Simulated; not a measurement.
Two states of RuN

```xyz
4
Lattice="4.2506 2.1253 2.1253 2.1253 4.2506 2.1253 2.1253 2.1253 4.2506" Properties=species:S:1:pos:R:3 pbc="T T T"
Ru    0.0000    0.0000    0.0000
Ru    4.2506    4.2506    4.2506
N     2.1253    2.1253    2.1253
N     6.3759    6.3759    6.3759
```

Level: r2SCAN, with U_eff = 2.81 eV on Ru d (all-electron-ortho-atomic projectors); 500 eV; 7×7×7 Γ-centred mesh; fermi-dirac occupations (width 0.1 eV); the program, fixed geometry.

State A: Ru1 up, Ru2 up (collinear spin). State B: Ru1 up, Ru2 down (collinear spin).

Q: Which state is lower, and how do they differ?

A: State A is lower by 11.1 meV an atom at zero smearing.

| state | free energy (meV/atom) | largest moment in a small sphere (μB) | net moment (μB/cell) | gap on mesh (eV) | pressure (GPa) | largest force (eV/Å) |
| --- | --- | --- | --- | --- | --- | --- |
| A | 0.0 | 0.83 | 2.33 | metal | 19.4 | 0.25 |
| B | 10.6 | 0.72 | 0.00 | metal | 21.7 | 0.00 |

Origin: a known structure type with other elements, at an estimated volume, so it need not be a known compound. Caveats: the state breaks the symmetry of the cell; the k mesh is coarse if the cell is a metal; atoms or cell far from equilibrium.

Cost: two timed runs behind this (inputs of 4 atoms) took 2.4 min of wall time each, on one thread (processor not recorded). The program was a development build.
